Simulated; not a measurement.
# One structure type (P6_3mc), one member withheld

Computed with DFT, PBE, all-electron LAPW, scalar-relativistic.

All cells have space group P6_3mc and are held fixed (conventional cell and sites). Prototypes and MP cells are computed structures that needn't be known or stable phases of these compounds. Gaps are the smallest over the k mesh and a high-symmetry path; Bader charges come from PAW runs of the same cells. Open d or f shells run without spin or U come out metallic where the real compound may not be. Semilocal functionals give too small gaps and can close them; gaps under 0.4 eV may also close off the mesh.

Spin–orbit coupling is left out, though it moves levels of the heavy atoms by tenths of an eV or more.

GaP: a = 3.88 Å, b = 3.88 Å, c = 6.40 Å, α = 90.00°, β = 90.00°, γ = 120.00°; Ga 2b (0.333 0.667 0.001), P 2b (0.333 0.667 0.375); 10×10×6 mesh, smearing 0.08 eV, wurtzite type, relaxed by us
AsP: a = 4.44 Å, b = 4.44 Å, c = 5.46 Å, α = 90.00°, β = 90.00°, γ = 120.00°; As 2b (0.333 0.667 0.972), P 2b (0.333 0.667 0.404); 12×12×7 mesh, smearing 0.05 eV, wurtzite type, relaxed by us
NbP: a = 3.44 Å, b = 3.44 Å, c = 7.68 Å, α = 90.00°, β = 90.00°, γ = 120.00°; Nb 2b (0.333 0.667 0.030), P 2b (0.333 0.667 0.346); 12×12×7 mesh, smearing 0.03 eV, wurtzite type, relaxed by us
AlP: a = 3.89 Å, b = 3.89 Å, c = 6.38 Å, α = 90.00°, β = 90.00°, γ = 120.00°; Al 2b (0.333 0.667 0.001), P 2b (0.333 0.667 0.375); 10×10×6 mesh, smearing 0.03 eV, wurtzite type, relaxed by us
MoP: a = 3.05 Å, b = 3.05 Å, c = 8.12 Å, α = 90.00°, β = 90.00°, γ = 120.00°; Mo 2b (0.333 0.667 0.038), P 2b (0.333 0.667 0.338); 10×10×5 mesh, smearing 0.05 eV, wurtzite type, relaxed by us
InP: a = 4.21 Å, b = 4.21 Å, c = 6.90 Å, α = 90.00°, β = 90.00°, γ = 120.00°; In 2b (0.333 0.667 0.001), P 2b (0.333 0.667 0.375); 11×11×6 mesh, smearing 0.05 eV, wurtzite type, relaxed by us

```csv
compound,P (GPa),gap (eV),Bader charges (e)
GaP,0.0,1.29,"Ga +0.85, P -0.85"
AsP,0.0,none,"As +0.23, P -0.23"
NbP,0.0,none,"Nb +1.07, P -1.07"
MoP,0.0,none,"Mo +0.53, P -0.53"
InP,0.0,0.50,"In +0.89, P -0.89"
```

Q: Predict the row of AlP (its pressure aside) (no spin polarisation).

A: Gap (eV): 1.96, Bader charges (e): Al +2.09, P -2.09.

Time and hardware: 12 timed runs behind this (inputs of 4 atoms) took 28 s to 2.7 min of wall time each (median 56 s), on one thread (processor not recorded). The program was a development build.
